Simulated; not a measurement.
Two states of PdF2

```
Pd F
1.0
     5.10489    0.00000    0.00000
     0.00000    5.10489    0.00000
     0.00000    0.00000    3.35571
Pd F
2 4
Cartesian
  0.0000 0.0000 0.0000
  2.5524 2.5524 1.6779
  1.5519 1.5519 0.0000
  3.5530 3.5530 0.0000
  4.1043 1.0006 1.6779
  1.0006 4.1043 1.6779
```

Single point with PBE, with U_eff = 1.99 eV on Pd d (all-electron-ortho-atomic projectors). Cutoff 420 eV, PAW datasets, 5×5×7 Γ-centred k mesh, gaussian filling (width 0.0169 eV).

State A: Pd1 up, Pd2 up (collinear spin). State B: Pd1 down, Pd2 up (collinear spin).

Task: Which state is lower, and how do they differ?

Result: State B is lower by 47.0 meV an atom at zero smearing.

| state | free energy (meV/atom) | largest moment in a small sphere (μB) | net moment (μB/cell) | gap on mesh (eV) | pressure (GPa) | largest force (eV/Å) |
| --- | --- | --- | --- | --- | --- | --- |
| A | 47.0 | 1.42 | 4.00 | 0.22 | 2.1 | 0.01 |
| B | 0.0 | 1.31 | 0.00 | 1.33 | 0.9 | 0.10 |

Origin: a known structure type with other elements, at an estimated volume, so it need not be a known compound. Caveats: an odd or shifted mesh can miss the band edges, so this level's true gap may be smaller.

Cost: of two timed runs behind this (inputs of 6 atoms), the shorter took 33 s of wall time and the longer 75 s, on one thread (processor not recorded). The program was a development build.
